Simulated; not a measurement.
Computed with an electronic-structure code, DFT PBE, scalar-relativistic, plane waves, PAW. All cells share a 420 eV cutoff and Γ-centred k meshes spaced at most about 0.3 Å⁻¹ (about 0.25 or finer for metals, 2π included). No spin polarisation in the final relaxations.

All energies are static (0 K, no zero-point motion).

Two forms of LiSiP were relaxed alike.

A.

```cif
data_structure
_symmetry_space_group_name_H-M 'P6_3/mmc'
_symmetry_Int_Tables_number 194
_cell_length_a 4.0190
_cell_length_b 4.0190
_cell_length_c 7.7132
_cell_angle_alpha 90.000
_cell_angle_beta 90.000
_cell_angle_gamma 120.000
_cell_volume 107.90
loop_
_atom_site_label
_atom_site_type_symbol
_atom_site_symmetry_multiplicity
_atom_site_Wyckoff_symbol
_atom_site_fract_x
_atom_site_fract_y
_atom_site_fract_z
_atom_site_occupancy
Li1 Li 2 a 0.00000 0.00000 0.00000 1
Si1 Si 2 d 0.33333 0.66667 0.75000 1
P1 P 2 c 0.66667 0.33333 0.75000 1
```

B.

```cif
data_structure
_symmetry_space_group_name_H-M 'P-6m2'
_symmetry_Int_Tables_number 187
_cell_length_a 4.0350
_cell_length_b 4.0350
_cell_length_c 3.7032
_cell_angle_alpha 90.000
_cell_angle_beta 90.000
_cell_angle_gamma 120.000
_cell_volume 52.22
loop_
_atom_site_label
_atom_site_type_symbol
_atom_site_symmetry_multiplicity
_atom_site_Wyckoff_symbol
_atom_site_fract_x
_atom_site_fract_y
_atom_site_fract_z
_atom_site_occupancy
Li1 Li 1 a 0.00000 0.00000 0.00000 1
Si1 Si 1 d 0.33333 0.66667 0.50000 1
P1 P 1 f 0.66667 0.33333 0.50000 1
```

**Question.** Which is lower in energy, and by how much?

**Answer.** B is lower, by 33 meV/atom. A has space group P6_3/mmc (No. 194), 18.0 Å³/atom and no gap on its mesh; B has space group P-6m2 (No. 187), 17.4 Å³/atom and no gap. The denser one is the lower, and pressure would at first widen the difference. In A, Li has 6 P at 3.02 Å and 6 Si at 3.02 Å; Si has 3 P at 2.32 Å and 6 Li at 3.02 Å; P is surrounded by 3 Si at 2.32 Å and 6 Li at 3.02 Å. In B, Li has 6 P at 2.98 Å and 6 Si at 2.98 Å; Si is surrounded by 3 P at 2.33 Å and 6 Li at 2.98 Å; P is surrounded by 3 Si at 2.33 Å and 6 Li at 2.98 Å. Both come from invented guesses.

Cells relaxed within their symmetry can be saddle points.

Of two of the runs behind this (PBE cell relaxation; inputs of 3 to 6 atoms), the shorter took 22 s of wall time and the longer 55 s, on one thread of Arm Neoverse V1. Launch command: `dft run input.yaml --threads 1 --pin off --max-ram 2048MiB --backend cpu --events-out ev --progress --plain --runs-dir out`. The hosts were shared, so the times are rough. The program was a development build.
